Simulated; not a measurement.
LaP, LaAs, LaSb, LaBi: one prototype (honeycomb monolayer), with P, As, Sb, Bi on the same site. Each was relaxed with r2SCAN, and the gaps are read on those cells (d direct, i indirect). Simulated, non-magnetic, generated structures, which need not be known phases.

| compound | a (Å) | gap, PBE (eV) | gap, r2SCAN (eV) | gap, HSE06 (eV) |
| --- | --- | --- | --- | --- |
| LaP | 4.820 | 1.20 i (K → Γ) | 1.58 i (K → Γ) | 1.94 i (K → Γ) |
| LaAs | 4.947 | 1.22 i (K → Γ) | 1.62 i (K → Γ) | 1.96 i (K → Γ) |
| LaSb | 5.307 | 1.41 i (M–K (0.70) → Γ) | 1.80 d (K) | 2.10 i (M–K (0.69) → K) |

Task: Fill in the row for LaBi.

Result:
```
compound  a (Å)            gap, PBE (eV)         gap, r2SCAN (eV)  gap, HSE06 (eV)
    LaBi  5.394  1.26 i (M–K (0.40) → Γ)  1.66 i (M–K (0.41) → Γ)   1.93 i (M → Γ)
```
La is surrounded by 3 Bi at 3.11 Å; Bi is surrounded by 3 La at 3.11 Å.

Spin-orbit coupling is left out; in compounds of Pb, Bi, Tl or Hg it can lower a gap by up to about 1 eV, split its edges or invert the bands.

Where an edge lies off the special points, it is a point of the mesh or the k point where a search put PBE's edge or least direct gap, reused for the other functionals, whose own edges may lie a little apart.

Time and hardware: 15 of the runs behind this (inputs of 2 atoms) needed 5.2 s to 1.8 min of wall time each (median 9.5 s), on 2 threads of AMD EPYC 7R13 (Zen 3), plus one NVIDIA H100 GPU for 9 of the runs. The hosts were shared, so the times are rough. The program was a development build.
